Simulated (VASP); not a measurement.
Runs of VASP 6.6.1 on YPt2. Symmetry: F-43m, No. 216, cubic system. Conventional cell: a = 8.031 Å, b = 8.031 Å, c = 8.031 Å, α = 90.00°, β = 90.00°, γ = 90.00°. Y (site symmetry -43m) has 4 Pt at 3.48 Å as nearest neighbours. Pt (site symmetry -43m) has 4 Pt at 3.48 Å as nearest neighbours. Pt (site symmetry -43m) has 4 Pt at 3.48 Å and 4 Y at 3.48 Å as nearest neighbours. The cell was built by a generator and needn't be a form met in nature.

```tsv
task	level	potentials or basis	cell	k mesh	cutoff (eV)	smearing	grid for exact exchange (PRECFOCK)	exchange at q = 0	gap on the mesh (eV)	pressure (GPa)
single point	B3LYP+D3(BJ)	VASP PAW PBE potentials, release 54 (Y_sv, Pt)	as given	4 × 4 × 4	520	gaussian 0.01 eV	Fast	default	none	(a)
relaxation of cell and atoms	PBE	VASP PAW PBE potentials, release 64 (Y_sv, Pt)	relaxed	6 × 6 × 6	600	methfessel-paxton 0.2 eV	-	-	none	0.0
single point	PBE	VASP PAW PBE potentials, release 64 (Y_sv, Pt)	as given	6 × 6 × 6	520	fermi-dirac 0.05 eV	-	-	none	-15.4
relaxation of the atoms	PBEsol	VASP PAW PBE potentials, release 64 (Y_sv, Pt)	atoms relaxed	6 × 6 × 6	520	methfessel-paxton 0.2 eV	-	-	none	-16.9
```

Alike in all rows: no spin polarisation.

**Question.** Fill in the values left out.

**Answer.** (a) -7.8.

Caveats: the PAW data sets were made with another functional, which shifts forces and pressure a little (some runs); pairwise dispersion overbinds metals, which lowers pressure and volume (some runs); so large a pressure means that the cell lies far from this level's equilibrium, or that cutoff or potentials fall short (some runs); the relaxation stopped at its first step, so nothing moved (some runs).

A k mesh can miss the band edges, and the runs leave out spin-orbit coupling on Pt, Y.

A gap of «none» marks a metal or a gap under the smearing width.

Wall-clock times with 3 atoms in the input: PBEsol relaxation, 58 s; PBE single point, 68 s; PBE cell relaxation, 9.5 min; B3LYP+D3(BJ) single point, 24 min. They ran on one MPI rank of Intel Xeon Platinum 8259CL (Skylake/Cascade Lake). The times give a sense of scale, and aren't a controlled comparison. The hosts were shared with other jobs.
